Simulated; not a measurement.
**Is this structure of LaBi stable?**

Atoms and cell were relaxed at zero pressure (8.9 % in volume from the start). The relaxed cell:

```
CELL_PARAMETERS angstrom
0.00000 3.33141 3.33141
3.33141 0.00000 3.33141
3.33141 3.33141 0.00000
ATOMIC_POSITIONS crystal
Bi 0.00000 0.00000 0.00000
La 0.50000 0.50000 0.50000
```

Space group Fm-3m (No. 225); conventional cell a = 6.663 Å, b = 6.663 Å, c = 6.663 Å, α = 90.00°, β = 90.00°, γ = 90.00°.

All energies were calculated with an electronic-structure code (r2SCAN; 500 eV; 7×7×7 Γ-centred mesh; methfessel-paxton occupations of width 0.075 eV). Spin: none; no U, no spin-orbit coupling.

Question: What is its formation energy?

Answer: -1.311 eV an atom at 0 K against the elements' lowest computed crystals and the free molecules of gases, with no empirical correction.

Question: Is it stable against splitting into other phases?

Answer: Among the phases that we computed and relaxed alike, the lowest mixture with other formulas is 40 % LaBi₃ + 60 % La2Bi (shares of atoms). The cell lies 526 meV an atom below it, so this formula doesn't split. No lower structure of the same formula is in the table beyond the error of 20 meV, so it is stable at this level.

The start was: a known structure type with other elements put in, at an estimated volume. An invented cell need not be a known compound.

Caveats: differences under 20 meV an atom lie within the error of meshes and cutoff; the relaxation keeps the start's symmetry, so a distorted cell may lie lower; no spin-orbit coupling, which can move compounds of heavy elements by tens of meV.

The run behind this (2 atoms in its input) needed 21 s of wall time on 2 threads of Arm Neoverse V1. Launch command: `dft run input.yaml --threads 2 --pin off --max-ram 3584MiB --backend cpu --events-out ev --progress --plain --runs-dir out`. The host was shared, and the program was a development build.
